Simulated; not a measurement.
Theory: DFT PBE, scalar-relativistic, plane waves, PAW. All cells share a 420 eV cutoff and Γ-centred k meshes spaced about 0.3 Å⁻¹ or finer (0.25 for metals, 2π included). Collinear spin where magnetic atoms keep a moment.

These are static total energies at zero pressure.

Two relaxed structures of Ta2Ge5Mo:

A. (ferromagnetic moments up to 0.9 μB)

Space group Fmmm (No. 69). a = 4.888 Å, b = 8.621 Å, c = 14.089 Å, α = 90.00°, β = 90.00°, γ = 90.00°
```
atom  site  symmetry       x       y       z
  Ta    8i       mm2  0.0000  0.0000  0.8197
  Ge   16m       m.. 0.5000  0.8286  0.8432
  Ge    4a       mmm  0.0000  0.0000  0.0000
  Mo    4b       mmm  0.5000  0.0000  0.0000
```

B. (no moments)

Space group Amm2 (No. 38). a = 3.523 Å, b = 11.678 Å, c = 6.889 Å, α = 90.00°, β = 90.00°, γ = 90.00°
```csv
atom,site,symmetry,x,y,z
Ta,4e,m..,0.5000,0.2300,0.7673
Ge,4d,m..,0.0000,0.3830,0.6017
Ge,4d,m..,0.0000,0.1635,0.4933
Ge,2a,mm2,0.0000,0.0000,0.7767
Mo,2b,mm2,0.5000,0.0000,0.4986
```

Task: Which form is favoured at zero pressure, and by what margin per atom?

Result: A is lower, by 29 meV/atom. A has space group Fmmm (No. 69), 18.6 Å³/atom and no gap on its mesh; B has space group Amm2 (No. 38), 17.7 Å³/atom and no gap. Counting Ge atoms around Mo and Ta (those within 1.25 times the shortest such distance or 1.15 times the sum of covalent radii, 1.27 where that leaves under three; a plus sign parts nearer from farther groups), A has Ta 9, Mo 6 and B has Ta 6+4, Mo 6. B holds Ge–Ge nets (shortest 2.62 Å); in A the shortest Ge–Ge distance is 2.80 Å, near bonding range too. Their magnetic states differ too, which can make part of the margin. The lower one is the more open, so pressure narrows the difference. Even the lower one lies +0.16 eV/atom against the reference forms of the elements (uncorrected), so neither is stable at this level. In A, around Ta lie 1 Ge at 2.54 Å, 8 Ge at 2.73–2.88 Å, 2 Ta at 3.14 Å and 2 Mo at 3.53 Å; around Ge on a site of symmetry m lie 1 Mo at 2.66 Å, 4 Ta at 2.73–2.88 Å and 4 Ge at 2.80–2.96 Å; around Mo lie 2 Ge at 2.44 Å, 4 Ge at 2.66 Å and 4 Ta at 3.53 Å; 1 more site not described. In B, Ta has 6 Ge at 2.66–2.76 Å, 4 Ge at 3.19–3.21 Å, 1 Mo at 3.26 Å, 4 Ta at 3.48–3.52 Å and 1 Mo at 3.53 Å; around Ge on a site of symmetry m lie 4 Ge at 2.62–2.75 Å, 2 Ta at 2.76 Å and 2 Ta at 3.19 Å; Mo has 6 Ge at 2.60 Å, 2 Ta at 3.26 Å, 2 Mo at 3.52 Å, 4 Ge at 3.53 Å and 2 Ta at 3.53 Å; 2 more sites not described. Both come from trial cells of a structure search, whose lowest cell (P4/mmm, 16.2 Å³/atom) lies 244 meV/atom below the lower of the two.

For metals, differences of a few meV/atom aren't resolved. Spin–orbit coupling, which can matter for Ta, is left out. Another magnetic order may lie lower. Trial moments fell under 0.15 μB along the way in Amm2; another start might hold them. Cells relaxed within their symmetry can be saddle points. Some types were kept out of the candidates beforehand, so the set may lack a known form.

Wall time of the runs with 8 atoms in the input, where recorded: PBE single point, 95 s; PBE cell relaxation (3 runs), 2.9 to 21 min each. They ran on one thread of Intel Xeon Platinum 8259CL (Skylake/Cascade Lake). Launch command: `dft run input.yaml --threads 1 --pin off --max-ram 2560MiB --backend cpu --events-out ev --progress --plain --runs-dir out`. Each time covers all that its run computed. The hosts were shared, so the times are rough. The program was a development build.
